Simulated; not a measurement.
# Gd2O3: the cost of one run

Program: an electronic-structure code. Level of theory: DFT PBE, scalar-relativistic, plane waves, PAW. These are calculated values, not measurements.

## 1. The system as given

Symmetry: P-3m1, No. 164, trigonal system. The conventional cell has a = 3.729 Å, b = 3.729 Å, c = 5.894 Å, α = 90.00°, β = 90.00°, γ = 120.00°. Gd (site symmetry 3m) has 7 O at 2.24 to 2.60 Å in its first shell of neighbours. O (site symmetry -3m) is surrounded by 6 Gd at 2.60 Å. O (site symmetry 3m) has 4 Gd at 2.24 to 2.34 Å in its first shell of neighbours.

Coordinates:

```xyz
5
Lattice="3.7285 0.0000 0.0000 -1.8643 3.2290 0.0000 0.0000 0.0000 5.8941" Properties=species:S:1:pos:R:3 pbc="T T T"
Gd    1.8643    1.0763    4.4331
Gd    0.0000    2.1527    1.4610
O     0.0000    0.0000    0.0000
O     1.8643    1.0763    2.0884
O     0.0000    2.1527    3.8058
```

The start is a polymorph listed in a database, not an invented cell.

## 2. The guess as it stands, on a coarse mesh

The input, input.yaml:

```yaml
crystal:
  lattice:
    - [3.7285259, 0.0, 0.0]
    - [-1.86426295, 3.22899815, 0.0]
    - [0.0, 0.0, 5.8941288]
  atoms:
    - { symbol: Gd, position: [0.66666667, 0.33333333, 0.75212324], spin: 7.0 }
    - { symbol: Gd, position: [0.33333333, 0.66666667, 0.24787676], spin: 7.0 }
    - { symbol: O, position: [0.0, 0.0, 0.0] }
    - { symbol: O, position: [0.66666667, 0.33333333, 0.35431087] }
    - { symbol: O, position: [0.33333333, 0.66666667, 0.64568913] }
basis:
  ecutwfc: 420
kpoints:
  mp_grid: { grid: [6, 6, 4] }
hamiltonian:
  xc: pbe
scf:
  occupations: { method: gaussian, width: 0.1 }
  lower_state_search: "off"
output:
  forces: true
  stress: true
  eigenvalues: true
  populations: true
magnetization:
  spin_polarized: true
```

The run is started by

```bash
$ dft run input.yaml --threads 1 --pin off --max-ram 2560MiB --backend cpu --events-out ev --progress --plain --runs-dir out
```

What time and memory should one allow on 1 thread of AMD EPYC 9R45 (Zen 5), shared host?

About 4 s, with a peak of 0.45 GiB.
